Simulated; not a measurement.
Level of theory: DFT PBE, scalar-relativistic, plane waves, PAW, and for the lanthanide a 4f-in-core norm-conserving potential. Settings: cutoff 660 eV, Γ-centred meshes spaced at most about 0.3 Å⁻¹, and about 0.25 Å⁻¹ or finer for metals (2π included), Gaussian smearing. No spin polarisation.

Temperature and zero-point effects are left out.

Two relaxed structures of PrHRh3:

1.

```
Pr H Rh
1.0
     2.95315    1.70500    2.41536
    -2.95315    1.70500    2.41536
     0.00000   -3.41000    2.41536
Pr H Rh
1 1 3
Direct
  0.99486 0.99486 0.99486
  0.56966 0.56966 0.56966
  0.49314 0.00286 0.49314
  0.49314 0.49314 0.00286
  0.00286 0.49314 0.49314
```

2.

```
Pr H Rh
1.0
     3.51939    0.00000    0.00000
     0.00000    3.51939    0.00000
     0.00000    0.00000    6.14066
Pr H Rh
1 1 3
Cartesian
  1.7597 1.7597 3.0703
  0.0000 0.0000 3.0703
  1.7597 1.7597 0.0000
  0.0000 0.0000 4.8947
  0.0000 0.0000 1.2460
```

Task: Which form is favoured at zero pressure, and by what margin per atom?

Result: Cell 1 is lower, by 128 meV/atom. Cell 1 has space group R3m (No. 160), 14.6 Å³/atom and no gap on its mesh; cell 2 has space group P4/mmm (No. 123), 15.2 Å³/atom and no gap. Counting Pr or Rh atoms around H (for each partner element, those within 1.25 times its shortest distance or 1.15 times the sum of covalent radii, where it is the nearest in units of that sum or under 1.3), cell 1 has H 3 and cell 2 has H 6. The denser one is the lower, and pressure would at first widen the difference. Both come from invented guesses.

With hydrogen, zero-point motion can shift such differences by 10 meV/atom or more. Cells relaxed within their symmetry can be saddle points.

The lanthanide is trivalent by construction, without f bands, f moments or other valences.
